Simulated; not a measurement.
Method: DFT PBE, scalar-relativistic, plane waves, PAW. All cells share a 420 eV cutoff and Γ-centred k meshes spaced at most about 0.3 Å⁻¹ (about 0.25 or finer for metals, 2π included). No spin polarisation in the final relaxations.

All energies are static (0 K, no zero-point motion).

Compare these two cells of TlGaTe2, each relaxed at this level.

A. Space group P-6m2 (No. 187), hexagonal, a = 3.323 Å, c = 12.172 Å. Around Tl lie 6 Tl at 3.32 Å and 6 Te at 3.61 Å; Ga has 2 Te at 3.03 Å and 6 Ga at 3.32 Å; Te is surrounded by 1 Ga at 3.03 Å, 6 Te at 3.32 Å and 3 Tl at 3.61 Å.

B. Space group I4/mmm (No. 139), tetragonal, a = 5.944 Å, c = 11.880 Å. Tl has 4 Te at 2.97 Å; Ga has 4 Te at 2.97 Å; Te is surrounded by 2 Ga at 2.97 Å and 2 Tl at 2.97 Å.

Question: Which would you expect to be lower, and how large is the difference?

Answer: B is lower, by 61 meV/atom. A has space group P-6m2 (No. 187), 29.1 Å³/atom and no gap on its mesh; B has space group I4/mmm (No. 139), 52.5 Å³/atom and no gap. Counting Te atoms around Ga and Tl (those within 1.25 times the shortest such distance or 1.15 times the sum of covalent radii; the shortest distance is added where it is long for a bond), A has Tl 6 from 3.6 Å, Ga 2 and B has Tl 4, Ga 4. Even the lower one lies +0.05 eV/atom against the reference forms of the elements (uncorrected), so neither is stable at this level. Both come from invented guesses. A third cell relaxed alike, in P-3m1, lies 274 meV/atom below the lower of the two. The part of the Crystallography Open Database at hand lists TlGaTe2 in space group No. 140, which no cell shown has.

Weakly bound directions are ill-defined at this level, which has no dispersion term (I4/mmm), and this can change margins and order among such cells. Spin–orbit coupling, which can matter for Te and Tl, is left out. Cells relaxed within their symmetry can be saddle points.

Time and hardware: 3 of the runs behind this (PBE cell relaxation; inputs of 4 atoms) took 4.1 to 19 min of wall time each, on one thread of Arm Neoverse N1. Launch command: `dft run input.yaml --threads 1 --pin off --max-ram 2560MiB --backend cpu --events-out ev --progress --plain --runs-dir out`. The hosts were shared, and the program was a development build.
